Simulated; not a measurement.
input.yaml

```yaml
crystal:
  lattice:
    - [3.6348187246, 0.0, 0.0]
    - [-1.8174093623, 3.1478453536, 0.0]
    - [0.0, 0.0, 5.6967136158]
  atoms:
    - { symbol: Lu, position: [0.3333333333, 0.6666666667, 0.25] }
    - { symbol: Lu, position: [0.6666666667, 0.3333333333, 0.75] }
hamiltonian:
  xc: revpbe
  pseudopotentials:
    kind: paw
    paw:
      Lu: "pseudopotentials/Lu.paw"
basis:
  ecutwfc: 420
  fft_grid_basis: typed
kpoints:
  mp_grid: { grid: [17, 17, 10], shift: [0, 0, 0] }
magnetization:
  spin_polarized: false
scf:
  occupations: { method: fermi_dirac, width: 0.1 }
output:
  stress: true
```

and its output:

```
band count auto-derived: 31 (N_el = 50.0; filled up to band 25; 30 by the electrons, moments and atoms)
Engine: dft, x86_64-unknown-linux-gnu
Pseudopotentials: kind: paw
Pseudopotential: Lu, paw, valence charge 25, recommended cutoff 420 eV (normal) 
Functional definition: revPBE
  parameter kappa = 1.245
  parameter beta = 0.06672455060314922
  exchange = pbe_x(kappa = kappa, mu = beta*pi^2/3)
  correlation = pbe_c(beta = beta)
Crystal: 2 atoms, lattice volume = 65.181 Å³
Basis set: ecut = 420 eV, 1243 PW (Γ)
Bands: 31, of which v1, the nominal top of the filled ones, is band 25 counted from 1 (24 counted from 0)
Symmetry: 24 space group operations
Space group: P63/mmc (ITA 194), of the structure as read, at distance tolerance 4.0e-5 Å
k-points: 198 of 2890
Non-local potential: Lu, projectors of the file, l = 0: 3, l = 1: 2, l = 2: 2, l = 3: 3
PAW form: soft (Blöchl's): semilocal exchange-correlation on the pseudo side does not see the compensation charge
PAW frozen core: Lu, regenerated for the run's functional, and the local potential with it (the file was generated under x = pbe(κ = 0.804, μ = 0.2195149727645171), c = pbe(β = 0.06672455060314922))
PAW one-centre angular grid: Lu, 590 points (default); XC on 64 Gauss nodes
Initial density: superposition of atomic densities (neutral atoms: chi_scale 0, normalization atom), corrected by the library's trained network
Initial wavefunctions: pseudopotential atomic-orbital guess
Functional: x = revpbe(κ = 1.245, μ = 0.2195149727645171), c = pbe(β = 0.06672455060314922)
SCF iter   1: F=—  HF=-29482.401701 eV  |F-HF|=—  |Δ(HF+E_count)|=         —  Δρ=2.44e-3  dr2=2.73e-3  ethr=1.77e-3  ⟨swp⟩=5.2  Hψ=26160  notcnv=0
SCF iter   2: F=—  HF=-29482.397960 eV  |F-HF|=—  |Δ(HF+E_count)|=   3.74e-3  Δρ=2.00e-3  dr2=1.98e-3  ethr=5.47e-6  ⟨swp⟩=3.3  Hψ=18389  notcnv=0
SCF iter   3: F=—  HF=-29482.395143 eV  |F-HF|=—  |Δ(HF+E_count)|=   2.82e-3  Δρ=1.36e-3  dr2=1.03e-3  ethr=3.97e-6  ⟨swp⟩=3.0  Hψ=14600  notcnv=0
SCF iter   4: F=—  HF=-29482.395239 eV  |F-HF|=—  |Δ(HF+E_count)|=   9.53e-5  Δρ=8.54e-4  dr2=4.15e-4  ethr=2.07e-6  ⟨swp⟩=3.0  Hψ=14290  notcnv=0
SCF iter   5: F=—  HF=-29482.395402 eV  |F-HF|=—  |Δ(HF+E_count)|=   1.64e-4  Δρ=1.56e-4  dr2=1.33e-5  ethr=8.30e-7  ⟨swp⟩=2.5  Hψ=11203  notcnv=0
SCF iter   6: F=—  HF=-29482.395350 eV  |F-HF|=—  |Δ(HF+E_count)|=   5.25e-5  Δρ=8.94e-5  dr2=2.07e-6  ethr=2.65e-8  ⟨swp⟩=3.6  Hψ=15333  notcnv=0
SCF iter   7: F=—  HF=-29482.395292 eV  |F-HF|=—  |Δ(HF+E_count)|=   5.79e-5  Δρ=1.83e-5  dr2=1.51e-7  ethr=4.14e-9  ⟨swp⟩=4.6  Hψ=18588  notcnv=0
SCF iter   8: F=—  HF=-29482.395291 eV  |F-HF|=—  |Δ(HF+E_count)|=   1.18e-6  Δρ=3.58e-6  dr2=9.09e-9  ethr=2.00e-10  ⟨swp⟩=7.9  Hψ=37070  notcnv=0
SCF iter   9: F=-29482.395291 eV  HF=-29482.395291 eV  |F-HF|=2.98e-8  |Δ(HF+E_count)|=   7.34e-8  Δρ=1.35e-6  dr2=1.13e-9  ethr=1.82e-11  ⟨swp⟩=6.6  Hψ=29888  notcnv=0
SCF 1 converged in 9 iterations: F = -29482.395291 eV  dr2 = 1.13e-9
SCF converged after 9 iterations
Free energy (F): -29482.395291 eV
Harris-Foulkes:  -29482.395291 eV  (|F-HF|=2.98e-8)
Internal energy: -29482.274582 eV  (E = F + TS)
E sigma→0 (E₀):  -29482.334936 eV
Entropy (-TS):   -0.120709 eV (-60.354 meV/atom)
Fermi energy:    12.140035 eV
--- Per-component energies (eV) ---
  E_band       = -98.416483
  E_kinetic    = 830.347454
  E_local      = -13983.138993  (includes V_loc(G=0)·N_el)
  E_nonlocal   = 1151.783438
  E_hartree    = 5854.034159
  E_xc         = -434.127802
  E_vxc        = -512.544876  (∫ρ·V_xc dr)
  E_paw        = -14765.434266  (= ΣΔE_a)
  E_vpaw       = 707.064181  (= ΣTr[D̂ρ^β])
  E_aug_tail   = 0.000069  (compensation charges beyond the density's cutoff)
  E_ewald      = -8135.508788
  E_core_change = -0.229853  (= ΣΔE_core)
  E_smearing   = -0.120709  (= −TS)
  E_closure    = -0.000000  (closes the sum)
  Σ components = -29482.395291   (vs F -29482.395291, Δ=0.00e0)
--- Stress (GPa, compression-positive) ---
       -2.973568       0.000000       0.000000
        0.000000      -2.973568      -0.000000
        0.000000      -0.000000      -2.763944
  P = ⅓ Tr σ = -2.9037 GPa (-29.037 kbar)
```

The revPBE equation of state behind this (2 atoms in its input) took 6.3 s on 4 threads (processor not recorded). The program was a development build.
